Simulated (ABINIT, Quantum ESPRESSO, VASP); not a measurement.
One calculation of TePt, 3 ways

```
Pt Te
1.0
     3.95488    0.00000    0.00000
    -1.97744    3.42502    0.00000
     0.00000    0.00000    3.85976
Pt Te
1 1
Direct
  0.00851 0.00330 0.98629
  0.65133 0.32939 0.50546
```

The cell comes from a database or a generator and needn't be the stable form of this composition.

Atoms were shifted at random by some hundredths of an Å from the given cell, which wasn't relaxed again for these runs.

Alike in all runs: task single point; functional PBE; k mesh 8 × 8 × 7; occupations fermi-dirac, width 0.05 eV; no spin polarisation; no spin-orbit coupling. Pressure is positive in compression and, in plane waves, holds the error of the finite cutoff.

```json
{"program and potentials": "VASP, PBE PAW files Pt, Te, 520 eV", "plane-wave cutoff (eV)": "520", "notes": "8 valence electrons an atom on average", "pressure (GPa)": "-11.49", "largest force (eV/Å)": "0.171", "energy over the undisturbed cell (meV/atom)": "-"}
{"program and potentials": "ABINIT, JTH PAW PBE v2.0", "plane-wave cutoff (eV)": "435", "notes": "8 valence electrons an atom on average", "pressure (GPa)": "-10.86", "largest force (eV/Å)": "0.135", "energy over the undisturbed cell (meV/atom)": "-4.12"}
{"program and potentials": "Quantum ESPRESSO, SSSP 1.3 efficiency PBE", "plane-wave cutoff (eV)": "748", "notes": "11 valence electrons an atom on average", "pressure (GPa)": "-11.05", "largest force (eV/Å)": "0.140", "energy over the undisturbed cell (meV/atom)": "-4.21"}
```

Force on atom 1 (Pt), eV/Å:

```json
{"program and potentials": "VASP, PBE PAW files Pt, Te, 520 eV", "x": "0.105", "y": "0.030", "z": "-0.131"}
{"program and potentials": "ABINIT, JTH PAW PBE v2.0", "x": "0.087", "y": "0.022", "z": "-0.100"}
{"program and potentials": "Quantum ESPRESSO, SSSP 1.3 efficiency PBE", "x": "0.092", "y": "0.025", "z": "-0.103"}
```

The pressure spans -11.49 (VASP, PBE PAW files Pt, Te, 520 eV) to -10.86 GPa (ABINIT, JTH PAW PBE v2.0). The cell lies far from this level's equilibrium.

Differences between rows come from potentials, basis sets and numerical settings, since the functional is the same but for its coding. Runs on potential files found faulty are left out.

Wall time of the runs with 2 atoms in the input: PBE single point in Quantum ESPRESSO, 2.1 min on one thread of Arm Neoverse V2. The hosts were shared with other jobs. Quantum ESPRESSO was version 7.5.
